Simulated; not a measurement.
# ThP (WC-type structure)

The computed numbers are results of PBE, scalar-relativistic (no spin polarisation) in a plane-wave PAW code at 420 eV, Γ-centred 10×10×10 mesh, 0.05 eV Gaussian smearing. The datasets are the program's generated set soft_2.

```cif
data_structure
_symmetry_space_group_name_H-M 'P 1'
_symmetry_Int_Tables_number 1
_cell_length_a 3.9510
_cell_length_b 3.9510
_cell_length_c 3.7576
_cell_angle_alpha 90.000
_cell_angle_beta 90.000
_cell_angle_gamma 120.000
_cell_volume 50.80
loop_
_atom_site_label
_atom_site_type_symbol
_atom_site_fract_x
_atom_site_fract_y
_atom_site_fract_z
_atom_site_occupancy
Th1 Th 0.00000 0.00000 0.00000 1
P1 P 0.66667 0.33333 0.50000 1
```

This is a trial structure; measured cells of the compound in the Crystallography Open Database are in space group Fm-3m (rock salt).

The cell above was scaled in volume, and shape and atoms were relaxed at each volume within its symmetry. Energies are counted from the cell above.

```json
{"V (Å³/atom)": "24.00", "ΔE (meV/atom)": "24.5", "P (GPa)": "5.9"}
{"V (Å³/atom)": "24.38", "ΔE (meV/atom)": "12.6", "P (GPa)": "4.1"}
{"V (Å³/atom)": "24.89", "ΔE (meV/atom)": "3.0", "P (GPa)": "2.0"}
{"V (Å³/atom)": "25.40", "ΔE (meV/atom)": "0.0", "P (GPa)": "0.0"}
{"V (Å³/atom)": "25.91", "ΔE (meV/atom)": "3.0", "P (GPa)": "-1.8"}
{"V (Å³/atom)": "26.42", "ΔE (meV/atom)": "11.4", "P (GPa)": "-3.5"}
{"V (Å³/atom)": "27.18", "ΔE (meV/atom)": "33.2", "P (GPa)": "-5.6"}
{"V (Å³/atom)": "27.94", "ΔE (meV/atom)": "64.7", "P (GPa)": "-7.5"}
```

Q: What do the points give for the equilibrium volume, the bulk modulus and its pressure derivative (third-order Birch–Murnaghan)?

A: V0 = 25.39 Å³/atom, B0 = 94 GPa, B0′ = 3.7.

B0·V0 = 94.5 GPa × 25.39 Å³ = 14.97 eV/atom sets the scale: near the minimum ΔE ≈ ½ B0 V0 x², with x = V/V0 − 1, and a pressure of 0.9 GPa squeezes the volume by about 1 %. At the ends of the curve: x = −5.5 % predicts 22.5 meV/atom and the run gives 24.5; x = +10.0 % predicts 75.3 meV/atom and the run gives 64.7. The curve is steeper than the parabola on the compressed side and flatter on the expanded side: the bulk modulus rises with pressure.

Scalar-relativistic only: spin–orbit splittings of the heavy atoms' levels are missing. The cell is a metal with an odd number of electrons, and spin polarisation wasn't tried.

Wall time of the runs with 2 atoms in the input, where recorded: PBE fixed-volume relaxation (7 runs), 12 to 14 s each; PBE single point, 17 s. They ran on 2 threads of Arm Neoverse V2. Launch command: `dft run input.yaml --threads 2 --pin off --max-ram 3072MiB --backend cpu --events-out ev --progress --plain --runs-dir out`. Each time covers all that its run computed. The hosts were shared, and the program was a development build.
